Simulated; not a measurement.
**Structure search for Mg3Si2N**

All numbers below come from an electronic-structure code, DFT PBE, scalar-relativistic, plane waves, PAW. Settings: cutoff 420 eV, Γ-centred meshes spaced at most about 0.3 Å⁻¹, and about 0.25 Å⁻¹ or finer for metals (2π included), Gaussian smearing. No spin polarisation.

The zero of energy is the elements' standard structures at the same level (N₂ as a molecule); no fitted shifts are applied.

All energies are static (0 K, no zero-point motion). Larger cells and other orderings weren't all tried, so the list isn't exhaustive. Weakly bound directions are ill-defined at this level, which has no dispersion term (P6/mmm at 30.3 Å³/atom), and this can change margins and order among such cells.

Invented guesses were relaxed alike, and ends that match in structure were merged. ΔE counts from the first row. Coordination counts Mg or Si atoms around N (for each partner element, those within 1.25 times its shortest distance or 1.15 times the sum of covalent radii, where it is the nearest in units of that sum or under 1.3; the shortest distance is added where it is long for a bond). The ends were matched against large subsets of the Crystallography Open Database and the Materials Project, so a missing match doesn't prove that a structure is unreported.

```csv
#,reached from,type and space group,atoms,Å³/atom,coordination,ΔE (meV/atom),gap on mesh (eV),in databases
1,MgSc3Ru2 type (P4/mmm),P4/mmm (No. 123),6,14.7,N 8,0,0.00,no match
2,random cell,P-6m2 (No. 187),6,19.5,N 5,54,0.00,no match
3,Hf2CuSb3 type (P-4m2),P-4m2 (No. 115),6,16.3,N 4,189,0.00,no match
4,Li3CeBi2 type (P-3m1),P-3m1 (No. 164),6,15.7,N 8 from 2.6 Å,275,0.00,no match
5,random cell,P6/mmm (No. 191),6,16.4,N 8 from 2.6 Å,419,0.00,no match
6,random cell,P6/mmm (No. 191),6,30.3,N 2,520,0.00,no match
```

The lowest: Space group P4/mmm (No. 123), tetragonal, a = 2.815 Å, c = 11.105 Å. Mg on a site of symmetry 4/mmm has 4 Mg at 2.81 Å and 8 Si at 2.87 Å; Mg on a site of symmetry 4mm is surrounded by 4 N at 2.34 Å, 1 Mg at 2.45 Å, 4 Mg at 2.81 Å and 4 Si at 3.00 Å; Si has 4 Si at 2.81 Å and 8 Mg at 2.87–3.00 Å; around N lie 8 Mg at 2.34 Å and 4 N at 2.81 Å. Its energy over the elements is +0.08 eV/atom. It can't be a ground state, since the elements alone are lower. An observed structure of this formula, if there is one, may be missing.

```xyz
6
Lattice="2.8148 0.0000 0.0000 0.0000 2.8148 0.0000 0.0000 0.0000 11.1047" Properties=species:S:1:pos:R:3 pbc="T T T"
Mg    0.0000    0.0000    0.0000
Mg    0.0000    0.0000    6.7798
Mg    0.0000    0.0000    4.3249
Si    1.4074    1.4074    9.0303
Si    1.4074    1.4074    2.0743
N     1.4074    1.4074    5.5523
```

The second: Space group P-6m2 (No. 187), hexagonal, a = 3.702 Å, c = 9.881 Å. Mg on a site of symmetry 3m has 3 Si at 2.70 Å and 1 Mg at 2.92 Å; Mg on a site of symmetry -6m2 has 3 N at 2.14 Å; Si has 1 N at 1.83 Å and 6 Mg at 2.70–2.81 Å; N is surrounded by 2 Si at 1.83 Å and 3 Mg at 2.14 Å. Counting Mg or Si atoms around N, the first has N 8 and the second has N 5. Cells relaxed within their symmetry can be saddle points.

Space group P-6m2 (No. 187). a = 3.702 Å, b = 3.702 Å, c = 9.881 Å, α = 90.00°, β = 90.00°, γ = 120.00°
| atom | site | symmetry | x | y | z |
| --- | --- | --- | --- | --- | --- |
| Mg | 2i | 3m. | 0.6667 | 0.3333 | 0.1478 |
| Mg | 1d | -6m2 | 0.3333 | 0.6667 | 0.5000 |
| Si | 2g | 3m. | 0.0000 | 0.0000 | 0.3149 |
| N | 1b | -6m2 | 0.0000 | 0.0000 | 0.5000 |

Some structure types and database cells were kept out of the candidates from the start, so a known form may be missing.
